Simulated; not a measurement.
An input:

```yaml
crystal:
  lattice:
    - [0.0, 3.6965376151, 3.6965376151]
    - [3.6965376151, 0.0, 3.6965376151]
    - [3.6965376151, 3.6965376151, 0.0]
  atoms:
    - { symbol: La, position: [0.125, 0.125, 0.125] }
    - { symbol: La, position: [0.875, 0.875, 0.875] }
hamiltonian:
  xc: pbe
  pseudopotentials:
    kind: paw
    paw:
      La: "pseudopotentials/La.paw"
basis:
  ecutwfc: 420
  fft_grid_basis: typed
kpoints:
  mp_grid: { grid: [8, 8, 8], shift: [0, 0, 0] }
magnetization:
  spin_polarized: false
scf:
  occupations: { method: fermi_dirac, width: 0.1 }
relax:
  max_steps: 60
  f_tol: 0.01
  cell: {}
```

Output

```
Engine: dft, x86_64-unknown-linux-gnu
Pseudopotentials: kind: paw
Pseudopotential: La, paw, valence charge 11, recommended cutoff 420 eV (normal) 
Functional definition: PBE
  parameter kappa = 0.804
  parameter beta = 0.06672455060314922
  exchange = pbe_x(kappa = kappa, mu = beta*pi^2/3)
  correlation = pbe_c(beta = beta)
Crystal: 2 atoms, lattice volume = 101.022 Å³
Basis set: ecut = 420 eV, 1989 PW (Γ), exchange–correlation on 72×72×72 points (8 copies of the dense FFT grid, shifted against one another)
Bands: 15, of which v1, the nominal top of the filled ones, is band 11 counted from 1 (10 counted from 0)
Symmetry: 48 space group operations
Space group: Fd-3m (ITA 227), of the structure as read, at distance tolerance 4.7e-5 Å
k-points: 29 of 512
Non-local potential: La, projectors of the file, l = 0: 3, l = 1: 2, l = 2: 2, l = 3: 3
PAW form: soft (Blöchl's): semilocal exchange-correlation on the pseudo side does not see the compensation charge
PAW one-centre angular grid: La, 590 points (default); XC on 64 Gauss nodes
Initial density: superposition of atomic densities (neutral atoms: chi_scale 0, normalization atom), corrected by the library's trained network
Initial wavefunctions: pseudopotential atomic-orbital guess
Functional: x = pbe(κ = 0.804, μ = 0.2195149727645171), c = pbe(β = 0.06672455060314922)
SCF iter   1: F=—  HF=-12497.669102 eV  |F-HF|=—  |Δ(HF+E_count)|=         —  Δρ=6.22e-3  dr2=4.95e-2  ethr=1.77e-3  ⟨swp⟩=5.4  Hψ=2310  notcnv=0
SCF iter   2: F=—  HF=-12497.667172 eV  |F-HF|=—  |Δ(HF+E_count)|=   1.93e-3  Δρ=3.83e-3  dr2=2.27e-2  ethr=2.25e-4  ⟨swp⟩=1.9  Hψ=739  notcnv=0
SCF iter   3: F=—  HF=-12497.665717 eV  |F-HF|=—  |Δ(HF+E_count)|=   1.46e-3  Δρ=7.38e-4  dr2=1.17e-3  ethr=1.03e-4  ⟨swp⟩=2.1  Hψ=583  notcnv=0
SCF iter   4: F=—  HF=-12497.665680 eV  |F-HF|=—  |Δ(HF+E_count)|=   3.69e-5  Δρ=2.59e-4  dr2=7.10e-5  ethr=5.33e-6  ⟨swp⟩=2.2  Hψ=699  notcnv=0
SCF iter   5: F=—  HF=-12497.665715 eV  |F-HF|=—  |Δ(HF+E_count)|=   3.47e-5  Δρ=8.47e-5  dr2=8.49e-6  ethr=3.23e-7  ⟨swp⟩=2.3  Hψ=732  notcnv=0
SCF iter   6: F=—  HF=-12497.665721 eV  |F-HF|=—  |Δ(HF+E_count)|=   6.10e-6  Δρ=3.97e-5  dr2=1.09e-6  ethr=3.86e-8  ⟨swp⟩=2.9  Hψ=912  notcnv=0
SCF iter   7: F=-12497.665721 eV  HF=-12497.665721 eV  |F-HF|=2.17e-8  |Δ(HF+E_count)|=   2.94e-8  Δρ=8.75e-6  dr2=6.41e-8  ethr=4.55e-10  ⟨swp⟩=3.9  Hψ=2155  notcnv=0
SCF 1 converged in 7 iterations: F = -12497.665721 eV  dr2 = 6.41e-8
relax step   1: F+E_penalty+E_count = -12497.66572061 eV  Δ(F+E_penalty+E_count) = +0.000e0 eV  max|allowed force component| = 1.388e-17 eV/Å  Δτ_max = 0.0000 Å  P = -4.093 GPa  Ω = 101.022 Å³  (7 SCF iters, dr2 threshold 1.00e-7 eV, accepted)
...
Basis set: ecut = 420 eV, 1459 PW (Γ), exchange–correlation on 64×64×64 points (8 copies of the dense FFT grid, shifted against one another)
Initial wavefunctions: pseudopotential atomic-orbital guess (no wavefunctions were taken with the density)
iter 1 solved again at ethr=7.65e-8 eV; its pass at ethr=3.10e-3 eV (dr2=1.68e-5 eV) is discarded
SCF iter   1: F=—  HF=-12498.201800 eV  |F-HF|=—  |Δ(HF+E_count)|=         —  Δρ=1.71e-4  dr2=2.46e-6  ethr=7.65e-8  ⟨swp⟩=4.5  Hψ=3788  notcnv=0
SCF iter   2: F=—  HF=-12498.201832 eV  |F-HF|=—  |Δ(HF+E_count)|=   3.24e-5  Δρ=9.11e-5  dr2=7.19e-7  ethr=1.12e-8  ⟨swp⟩=2.2  Hψ=765  notcnv=0
SCF iter   3: F=—  HF=-12498.201836 eV  |F-HF|=—  |Δ(HF+E_count)|=   3.53e-6  Δρ=2.95e-6  dr2=2.75e-9  ethr=3.27e-9  ⟨swp⟩=2.0  Hψ=763  notcnv=0
SCF iter   4: F=—  HF=-12498.201836 eV  |F-HF|=—  |Δ(HF+E_count)|=   4.02e-9  Δρ=4.20e-7  dr2=1.17e-10  ethr=1.25e-11  ⟨swp⟩=2.2  Hψ=831  notcnv=0
SCF iter   5: F=-12498.201836 eV  HF=-12498.201836 eV  |F-HF|=1.46e-11  |Δ(HF+E_count)|=  1.35e-10  Δρ=1.45e-7  dr2=1.69e-11  ethr=1.00e-12  ⟨swp⟩=6.3  Hψ=2316  notcnv=0
SCF 6 converged in 5 iterations: F = -12498.201836 eV  dr2 = 1.69e-11
relax step   6: F+E_penalty+E_count = -12498.20183587 eV  Δ(F+E_penalty+E_count) = +1.282e-3 eV  max|allowed force component| = 6.939e-17 eV/Å  Δτ_max = 0.0000 Å  P = +0.002 GPa  Ω = 74.754 Å³  stress off target by 2.14e-3 GPa  SCF on the basis re-selected at this cell (its energy is not comparable with the rows above)  (5 SCF iters)
basis re-selected at this cell: Δ(F+E_penalty+E_count) = +1.282e-3 eV, ΔP = +0.005 GPa vs the last step (what re-selecting the basis moved, of the pressure what is left beyond the Pulay correction that the steps carried, after the strain that the cell walked since its last selection, with what the two solves' SCF thresholds leave and, on support functions, any second-order correction that the steps lacked; it is no measure of the basis error at this ecutwfc). The dense FFT grid was sized anew with the basis: this SCF ran on 32×32×32 points, the steps before it on 36×36×36, so part of this shift can come from that change (see relax.cell in the input reference). This SCF's stress stands 2.14e-3 GPa from its target on what of the cell is left free (relax.cell.stress_tol is 5.00e-2 GPa) and its largest allowed force component is 6.94e-17 eV/Å (relax.f_tol is 1.00e-2 eV/Å): within both
SCF converged after 5 iterations
Free energy (F): -12498.201836 eV
Harris-Foulkes:  -12498.201836 eV  (|F-HF|=1.46e-11)
Internal energy: -12498.130304 eV  (E = F + TS)
E sigma→0 (E₀):  -12498.166070 eV
Entropy (-TS):   -0.071532 eV (-35.766 meV/atom)
Fermi energy:    10.522309 eV
--- Per-component energies (eV) ---
  E_band       = -105.313259
  E_kinetic    = 396.808243
  E_local      = -868.117065  (includes V_loc(G=0)·N_el)
  E_nonlocal   = 191.915914
  E_hartree    = 299.822657
  E_xc         = -281.071512
  E_vxc        = -298.785213  (∫ρ·V_xc dr)
  E_paw        = -10833.913551  (= ΣΔE_a)
  E_vpaw       = -126.780442  (= ΣTr[D̂ρ^β])
  E_aug_tail   = -0.000000  (compensation charges beyond the density's cutoff)
  E_ewald      = -1403.574990
  E_smearing   = -0.071532  (= −TS)
  E_closure    = 0.000000  (closes the sum)
  Σ components = -12498.201836   (vs F -12498.201836, Δ=0.00e0)
--- Forces (eV/Å), atoms counted from 1 ---
  atom   1  La    -0.00000000    -0.00000000     0.00000000
  atom   2  La     0.00000000     0.00000000    -0.00000000
  max |Σ_I F_I| component: 0.00e0 eV/Å
--- Stress (GPa, compression-positive) ---
        0.002143       0.000000       0.000000
       -0.000000       0.002143      -0.000000
        0.000000      -0.000000       0.002143
  P = ⅓ Tr σ = 0.0021 GPa (0.021 kbar)
--- Relaxed structure (5 steps of the walk, 5 accepted, 1 SCFs on fresh bases) ---
  F+E_penalty+E_count = -12498.20183587 eV   max|allowed force component| = 6.939e-17 eV/Å   (the final SCF, on the basis selected at the relaxed cell)
  cell:  # Å, volume = 74.7544 Å³
    - [-1.3247988018650414e-33, 3.343507081498818, 3.343507081498818]
    - [3.343507081498818, 2.534949659677744e-33, 3.343507081498818]
    - [3.343507081498818, 3.343507081498818, -5.97432370857008e-33]
  atoms:
    - { symbol: La, position: [0.125, 0.125, 0.125] }
    - { symbol: La, position: [0.875, 0.875, 0.875] }
```

The PBE relaxation behind this (2 atoms in its input) took 39 s of wall time on one thread (processor not recorded). The program was a development build.
